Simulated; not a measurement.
Is this Ca3Yb stable against decomposition?

These are results of an electronic-structure code, DFT PBE, scalar-relativistic, plane waves, PAW, not measurements. All cells share a 420 eV cutoff and Γ-centred k meshes spaced about 0.3 Å⁻¹ or finer (0.25 for metals, 2π included). No spin polarisation.

Energies over the elements count from the elements' standard structures at the same level, with no fitted energy shifts.

These are static total energies at zero pressure. The k mesh leaves some 4 meV/atom of noise in the energy of each metallic cell. The 4f shell of Yb is treated without a Hubbard U.

The only competitors are the elements: no database compound of this system was among the rivals.

The candidate was reached from: MgCd3 type (P-6m2).

Space group P-6m2 (No. 187). a = 3.852 Å, b = 3.852 Å, c = 12.735 Å, α = 90.00°, β = 90.00°, γ = 120.00°
| atom | site | symmetry | x | y | z |
| --- | --- | --- | --- | --- | --- |
| Ca | 1a | -6m2 | 0.0000 | 0.0000 | 0.0000 |
| Ca | 2i | 3m. | 0.6667 | 0.3333 | 0.7469 |
| Yb | 1b | -6m2 | 0.0000 | 0.0000 | 0.5000 |

Q: Is it stable, and against what?

A: Not stable. Its formation energy is 0.018 eV/atom. The lowest competing mixture at this composition is this:

```tsv
phase	space group	source	share of atoms	ΔE_f (eV/atom)
Ca	-	element	0.7500	0.000
Yb	-	element	0.2500	0.000
```

The mixture lies at 0.000 eV/atom, and the candidate lies 18 meV/atom above it. The candidate matches no cell in the subsets of the Crystallography Open Database and the Materials Project at hand. Such a margin is small enough for a metastable phase. Phonons aren't part of this comparison.
